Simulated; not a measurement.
Trial structure of MgZn3O4, not yet relaxed:

```
Mg Zn O
1.0
     4.59826    0.00000    0.00000
     0.00000    4.59826    0.00000
     0.00000    0.00000    4.59826
Mg Zn O
1 3 4
Direct
  0.50000 0.50000 0.50000
  0.50000 0.00000 0.00000
  0.00000 0.00000 0.50000
  0.00000 0.50000 0.00000
  0.25000 0.75000 0.25000
  0.25000 0.25000 0.75000
  0.75000 0.75000 0.75000
  0.75000 0.25000 0.25000
```

Computed with DFT PBE, scalar-relativistic, plane waves, PAW. Cutoff 420 eV; k points 4×4×4 on the computed 8-atom cell (Γ-centred); Gaussian smearing, width 0.10 eV; no spin polarisation.

The zero of energy is the elements' standard structures at the same level (O₂ as a molecule); no fitted shifts are applied.

Question: How far from equilibrium is it?

Answer: The pressure is 1.3 GPa (it wants to expand), the largest force is 0.21 eV/Å, and the energy is −1.72 eV/atom against the elements. The shortest distance is 1.99 Å.

Question: How much does it gain on relaxing, and where does it end?

Answer: Relaxing gains under 0.03 eV/atom in 4 ionic steps and ends at −1.718 eV/atom on the finer mesh. The symmetry stays P-43m (No. 215). The volume per atom grows by 1.0 %, from 12.2 to 12.3 Å³. The shortest distance goes from 1.99 Å (Mg–O and Zn–O) to 1.98 Å (Mg–O). Conventional cell: a = 4.613 Å. Mg is surrounded by 4 O at 1.98 Å; around Zn lie 4 O at 2.00 Å; O is surrounded by 1 Mg at 1.98 Å and 3 Zn at 2.00 Å.

The last run used a 6×6×6 mesh for its 8-atom cell and Gaussian smearing of 0.02 eV. The relaxation can't lower the symmetry of the start. A later test with randomly moved atoms came back to the same energy, though modes that don't fit the test's cell weren't probed.

Wall times with 8 atoms in the input, where recorded: PBE single point, 7.9 s; PBE cell relaxation, 69 s. They ran on one thread of Intel Xeon at 2.5 GHz (Skylake/Cascade Lake). Launch command: `dft run input.yaml --threads 1 --pin off --max-ram 2560MiB --backend cpu --events-out ev --progress --plain --runs-dir out`. This isn't a like-for-like benchmark. The hosts were shared, so the times are rough. The program was a development build.
